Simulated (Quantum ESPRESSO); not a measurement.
# Simulated XPS, UPS and emission spectra of Li2O, part 2 of 21

Wanted: projected DOS of Li2O, weighted into photoemission and X-ray emission spectra, at several levels of theory.

Quantum ESPRESSO 7.5; DFT, PBE, plane waves, ultrasoft GBRV pseudopotentials, scalar-relativistic (the session's first sound run).

So far. Step 2 (The base run: self-consistent run): At this level the gap is 5.01 eV on the k-mesh of the self-consistent run, which can miss the band edges.

## (3) The base run: levels for the DOS

The levels for the density of states are solved on the fixed potential, without another SCF cycle.

Contents of nscf.in:

```
&control
  calculation = 'nscf'
  prefix = 'pes'
  outdir = './tmp'
  pseudo_dir = './pp'
  verbosity = 'high'
/
&system
  ibrav = 0
  nat = 3
  ntyp = 2
  ecutwfc = 40.0
  ecutrho = 200.0
  occupations = 'smearing'
  nbnd = 16
  smearing = 'fd'
  degauss = 0.00147
/
&electrons
  conv_thr = 1.8e-08
  mixing_beta = 0.5
  electron_maxstep = 120
  diago_full_acc = .true.
/
ATOMIC_SPECIES
O 15.9990 o_pbe_v1.2.uspp.F.UPF
Li 6.9400 li_pbe_v1.4.uspp.F.UPF
CELL_PARAMETERS angstrom
 0.000000000 2.305000000 2.305000000
 2.305000000 0.000000000 2.305000000
 2.305000000 2.305000000 0.000000000
ATOMIC_POSITIONS crystal
O 0.000000000 0.000000000 0.000000000
Li 0.750000000 0.750000000 0.750000000
Li 0.250000000 0.250000000 0.250000000
K_POINTS automatic
16 16 16 0 0 0
```

On the command line:

```
$ OMP_NUM_THREADS=1 mpirun -n 4 pw.x -nk 4 -in nscf.in > nscf.out
```

Log:

```text
[banner, memory and clock lines left out]
Program PWSCF v.7.5 starts

          URL

     Atomic positions and unit cell read from directory:
     ./tmp/pes.save/

     Message from routine setup:
     using ibrav=0 with symmetry is DISCOURAGED, use correct ibrav instead

     G-vector sticks info

     bravais-lattice index     =            0
     lattice parameter (alat)  =       6.1601  a.u.
     unit-cell volume          =     165.2873 (a.u.)^3
     number of atoms/cell      =            3
     number of atomic types    =            2
     number of electrons       =        12.00
     number of Kohn-Sham states=           16
     kinetic-energy cutoff     =      40.0000  Ry
     charge density cutoff     =     200.0000  Ry
     Exchange-correlation=  SLA  PW   PBX  PBC
                           (   1   4   3   4   0   0   0)

     celldm(1)=   6.160058  celldm(2)=   0.000000  celldm(3)=   0.000000
     celldm(4)=   0.000000  celldm(5)=   0.000000  celldm(6)=   0.000000

     crystal axes: (cart. coord. in units of alat)
               a(1) = (   0.000000   0.707107   0.707107 )
               a(2) = (   0.707107   0.000000   0.707107 )
               a(3) = (   0.707107   0.707107   0.000000 )

     reciprocal axes: (cart. coord. in units 2 pi/alat)
               b(1) = ( -0.707107  0.707107  0.707107 )
               b(2) = (  0.707107 -0.707107  0.707107 )
               b(3) = (  0.707107  0.707107 -0.707107 )

     PseudoPot. # 1 for O  read from file:
     ./pp/o_pbe_v1.2.uspp.F.UPF
     Pseudo is Ultrasoft + core correction, Zval =  6.0
     Generated by new atomic code, or converted to UPF format
     Using radial grid of  737 points,  5 beta functions with:
                l(1) =   0
                l(2) =   0
                l(3) =   1
                l(4) =   1
                l(5) =   2
     Q(r) pseudized with  8 coefficients,  rinner =    0.900   0.900   0.900
                                                       0.900   0.900

     PseudoPot. # 2 for Li read from file:
     ./pp/li_pbe_v1.4.uspp.F.UPF
     Pseudo is Ultrasoft, Zval =  3.0
     Generated by new atomic code, or converted to UPF format
     Using radial grid of  751 points,  5 beta functions with:
                l(1) =   0
                l(2) =   0
                l(3) =   0
                l(4) =   1
                l(5) =   1
     Q(r) pseudized with 10 coefficients,  rinner =    1.150   1.150   1.150

     atomic species   valence    mass     pseudopotential
     O                 6.00    15.99900     O ( 1.00)
     Li                3.00     6.94000     Li( 1.00)

     48 Sym. Ops., with inversion, found

                                    s                        frac. trans.

      isym =  1     identity

 cryst.   s( 1) = (     1          0          0      )
                  (     0          1          0      )
                  (     0          0          1      )

 cart.    s( 1) = (  1.0000000 -0.0000000  0.0000000 )
                  ( -0.0000000  1.0000000  0.0000000 )
                  ( -0.0000000  0.0000000  1.0000000 )

      isym =  2     180 deg rotation - cart. axis [0,0,1]

 cryst.   s( 2) = (     0          1         -1      )
                  (     1          0         -1      )
                  (     0          0         -1      )

 cart.    s( 2) = ( -1.0000000  0.0000000  0.0000000 )
                  (  0.0000000 -1.0000000  0.0000000 )
                  (  0.0000000 -0.0000000  1.0000000 )

      isym =  3     180 deg rotation - cart. axis [0,1,0]

 cryst.   s( 3) = (     0         -1          1      )
                  (     0         -1          0      )
                  (     1         -1          0      )

 cart.    s( 3) = ( -1.0000000 -0.0000000 -0.0000000 )
                  (  0.0000000  1.0000000 -0.0000000 )
                  (  0.0000000  0.0000000 -1.0000000 )

      isym =  4     180 deg rotation - cart. axis [1,0,0]

 cryst.   s( 4) = (    -1          0          0      )
                  (    -1          0          1      )
                  (    -1          1          0      )

 cart.    s( 4) = (  1.0000000  0.0000000 -0.0000000 )
                  ( -0.0000000 -1.0000000 -0.0000000 )
                  ( -0.0000000 -0.0000000 -1.0000000 )

      isym =  5     180 deg rotation - cart. axis [1,1,0]

 cryst.   s( 5) = (    -1          0          1      )
[...]
cart.    s( 5) = ( -0.0000000  1.0000000 -0.0000000 )
[...]
isym =  6     180 deg rotation - cart. axis [1,-1,0]

 cryst.   s( 6) = (     0         -1          0      )
[...]
cart.    s( 6) = (  0.0000000 -1.0000000 -0.0000000 )
[...]
isym =  7      90 deg rotation - cart. axis [0,0,-1]

 cryst.   s( 7) = (     0          1          0      )
[...]
cart.    s( 7) = (  0.0000000  1.0000000  0.0000000 )
[...]
isym =  8      90 deg rotation - cart. axis [0,0,1]

 cryst.   s( 8) = (     1          0         -1      )
[...]
cart.    s( 8) = ( -0.0000000 -1.0000000  0.0000000 )
[...]
isym =  9     180 deg rotation - cart. axis [1,0,1]

 cryst.   s( 9) = (    -1          1          0      )
[...]
cart.    s( 9) = (  0.0000000  0.0000000  1.0000000 )
[...]
isym = 10     180 deg rotation - cart. axis [-1,0,1]

 cryst.   s(10) = (     0          0         -1      )
[...]
cart.    s(10) = ( -0.0000000  0.0000000 -1.0000000 )
[...]
isym = 11      90 deg rotation - cart. axis [0,1,0]

 cryst.   s(11) = (     0          0          1      )
[...]
cart.    s(11) = ( -0.0000000 -0.0000000  1.0000000 )
[...]
isym = 12      90 deg rotation - cart. axis [0,-1,0]

 cryst.   s(12) = (     1         -1          0      )
[...]
cart.    s(12) = (  0.0000000 -0.0000000 -1.0000000 )
[...]
isym = 13     180 deg rotation - cart. axis [0,1,1]

 cryst.   s(13) = (     1          0          0      )
[...]
cart.    s(13) = ( -1.0000000  0.0000000 -0.0000000 )
[...]
isym = 14     180 deg rotation - cart. axis [0,1,-1]

 cryst.   s(14) = (    -1          0          0      )
[...]
cart.    s(14) = ( -1.0000000 -0.0000000  0.0000000 )
[...]
isym = 15      90 deg rotation - cart. axis [-1,0,0]

 cryst.   s(15) = (     0         -1          1      )
[...]
cart.    s(15) = (  1.0000000 -0.0000000 -0.0000000 )
[...]
k = 0.1768 0.1768-0.1768 (   703 PWs)   bands (ev):

[...]
occupation numbers
[...]
k = 0.2210 0.2210-0.2210 (   697 PWs)   bands (ev):

[...]
occupation numbers
[...]
k = 0.2652 0.2652-0.2652 (   709 PWs)   bands (ev):

[...]
occupation numbers
[...]
k = 0.3094 0.3094-0.3094 (   709 PWs)   bands (ev):

[...]
occupation numbers
[...]
k =-0.3536-0.3536 0.3536 (   718 PWs)   bands (ev):

[...]
occupation numbers
[...]
k = 0.0884 0.0000 0.0000 (   717 PWs)   bands (ev):

[...]
occupation numbers
[...]
k = 0.1326 0.0442-0.0442 (   701 PWs)   bands (ev):

[...]
occupation numbers
[...]
k = 0.1768 0.0884-0.0884 (   697 PWs)   bands (ev):

[...]
occupation numbers
[...]
k = 0.2210 0.1326-0.1326 (   702 PWs)   bands (ev):

[...]
occupation numbers
[...]
k = 0.2652 0.1768-0.1768 (   709 PWs)   bands (ev):

[...]
occupation numbers
[...]
k = 0.3094 0.2210-0.2210 (   713 PWs)   bands (ev):

[...]
occupation numbers
[...]
k = 0.3536 0.2652-0.2652 (   711 PWs)   bands (ev):

[...]
occupation numbers
[...]
k =-0.3094-0.3977 0.3977 (   709 PWs)   bands (ev):

[...]
k =-0.2652-0.3536 0.3536 (   715 PWs)   bands (ev):

[...]
k =-0.2210-0.3094 0.3094 (   711 PWs)   bands (ev):

[...]
k =-0.1768-0.2652 0.2652 (   710 PWs)   bands (ev):

[...]
k =-0.1326-0.2210 0.2210 (   709 PWs)   bands (ev):

[...]
k =-0.0884-0.1768 0.1768 (   708 PWs)   bands (ev):

[...]
k =-0.0442-0.1326 0.1326 (   705 PWs)   bands (ev):

[...]
k = 0.0000-0.0884 0.0884 (   705 PWs)   bands (ev):

[...]
k = 0.1768 0.0000 0.0000 (   697 PWs)   bands (ev):

[...]
k = 0.2210 0.0442-0.0442 (   695 PWs)   bands (ev):

[...]
k = 0.2652 0.0884-0.0884 (   697 PWs)   bands (ev):

[...]
k = 0.3094 0.1326-0.1326 (   708 PWs)   bands (ev):

[...]
k =-0.2652-0.4419 0.4419 (   707 PWs)   bands (ev):

[...]
k =-0.2210-0.3977 0.3977 (   705 PWs)   bands (ev):

[...]
k =-0.1768-0.3536 0.3536 (   708 PWs)   bands (ev):

[...]
k =-0.1326-0.3094 0.3094 (   705 PWs)   bands (ev):

[...]
k =-0.0884-0.2652 0.2652 (   709 PWs)   bands (ev):

[...]
k =-0.0442-0.2210 0.2210 (   708 PWs)   bands (ev):

[...]
k = 0.0000-0.1768 0.1768 (   694 PWs)   bands (ev):

[...]
k = 0.2652-0.0000 0.0000 (   697 PWs)   bands (ev):

[...]
k =-0.2210-0.4861 0.4861 (   704 PWs)   bands (ev):

[...]
k =-0.1768-0.4419 0.4419 (   704 PWs)   bands (ev):

[...]
k = 0.0000-0.2652 0.2652 (   714 PWs)   bands (ev):

[...]
k = 0.3536 0.0000 0.0000 (   713 PWs)   bands (ev):

[...]
k = 0.0000-0.3536 0.3536 (   708 PWs)   bands (ev):

[...]
k = 0.5303-0.0000 0.0000 (   701 PWs)   bands (ev):

[...]
k = 0.0000-0.5303 0.5303 (   706 PWs)   bands (ev):

[...]
k =-0.7071 0.0000 0.0000 (   692 PWs)   bands (ev):

[...]
k = 0.1768 0.0884 0.0000 (   701 PWs)   bands (ev):

[...]
k = 0.2652 0.0884 0.0000 (   697 PWs)   bands (ev):

[...]
k = 0.3536 0.1768-0.0884 (   708 PWs)   bands (ev):

[...]
k = 0.3977 0.2210-0.1326 (   706 PWs)   bands (ev):

[...]
k = 0.0000-0.1768 0.2652 (   699 PWs)   bands (ev):

[...]
k = 0.3536 0.0884-0.0000 (   707 PWs)   bands (ev):

[...]
k = 0.3977 0.1326-0.0442 (   703 PWs)   bands (ev):

[...]
k = 0.4419 0.1768-0.0884 (   698 PWs)   bands (ev):

[...]
k = 0.0000-0.2652 0.3536 (   712 PWs)   bands (ev):

[...]
k = 0.4419 0.0884 0.0000 (   702 PWs)   bands (ev):

[...]
k = 0.4861 0.1326-0.0442 (   706 PWs)   bands (ev):

[...]
k = 0.0000-0.3536 0.4419 (   703 PWs)   bands (ev):

[...]
k = 0.5303 0.0884 0.0000 (   705 PWs)   bands (ev):

[...]
k = 0.0000-0.4419 0.5303 (   705 PWs)   bands (ev):

[...]
k =-0.7071 0.0884 0.0000 (   716 PWs)   bands (ev):

[...]
k = 0.3536 0.1768 0.0000 (   708 PWs)   bands (ev):

[...]
k = 0.3977 0.2210-0.0442 (   704 PWs)   bands (ev):

[...]
k = 0.4419 0.1768-0.0000 (   704 PWs)   bands (ev):

[...]
k = 0.0000-0.2652 0.4419 (   704 PWs)   bands (ev):

[...]
k = 0.0000-0.3536 0.5303 (   712 PWs)   bands (ev):

[...]
k =-0.0442-0.4861 0.6629 (   709 PWs)   bands (ev):

[...]
k =-0.0000-0.4419 0.6187 (   713 PWs)   bands (ev):

[...]
k =-0.7071 0.1768-0.0000 (   708 PWs)   bands (ev):

[...]
k =-0.1768-0.4419 0.7071 (   703 PWs)   bands (ev):

[...]
occupation numbers
[...]
k =-0.1326-0.3977 0.6629 (   708 PWs)   bands (ev):

[...]
occupation numbers
[...]
k =-0.0884-0.3536 0.6187 (   708 PWs)   bands (ev):

[...]
occupation numbers
[...]
k =-0.0884-0.4419 0.7071 (   706 PWs)   bands (ev):

[...]
occupation numbers
[...]
k =-0.0442-0.3977 0.6629 (   710 PWs)   bands (ev):

[...]
occupation numbers
[...]
k =-0.0000-0.3536 0.6187 (   706 PWs)   bands (ev):

[...]
occupation numbers
[...]
k =-0.7071 0.2652 0.0000 (   712 PWs)   bands (ev):

   -39.9415 -39.8995 -12.3053   1.0533   1.2911   1.3726   9.5750  13.8863
    16.7874  17.2432  20.0266  22.4081  25.3025  27.0545  28.5407  29.0950

     occupation numbers
     1.0000   1.0000   1.0000   1.0000   1.0000   1.0000   0.0000   0.0000
     0.0000   0.0000   0.0000   0.0000   0.0000   0.0000   0.0000   0.0000

          k =-0.7071 0.3536 0.0000 (   700 PWs)   bands (ev):

   -39.9205 -39.9205 -12.3034   0.9951   1.3324   1.3324  10.0391  13.3213
    17.0117  17.0117  21.0800  21.0800  26.0334  27.2849  27.7408  28.7265

     occupation numbers
     1.0000   1.0000   1.0000   1.0000   1.0000   1.0000   0.0000   0.0000
     0.0000   0.0000   0.0000   0.0000   0.0000   0.0000   0.0000   0.0000

     the Fermi energy is     4.8221 ev
     (compare with:     4.6465 eV, computed in scf)

     XML data file, pseudopotentials, collected wavefunctions

                                        0.00s GPU  (    1281 calls)
```

Wall time 5.3 s (4 MPI ranks of Arm Neoverse V1, shared host).

Numbers from this step:

- Fermi energy: 4.822 eV

(Part 2 of 21 ends here.)

[Logs are printed without paths, hosts, clocks, repeated set-up lines and the standing remarks that a program may print on its own settings, such as how far it seeks lower states.]

[Hosts, paths, dates, database ids (printed as entryN), source tags and the programs' standing remarks are cut or masked in the printed files.]

[Maps of the electrostatic potential energy from the unnamed code leave out the sawtooth potential of an applied field or a dipole correction, so their vacuum need not be flat; work functions include it.]

[Peak lists hold at most the 14 tallest peaks of each spectrum; further lines can be left out.]
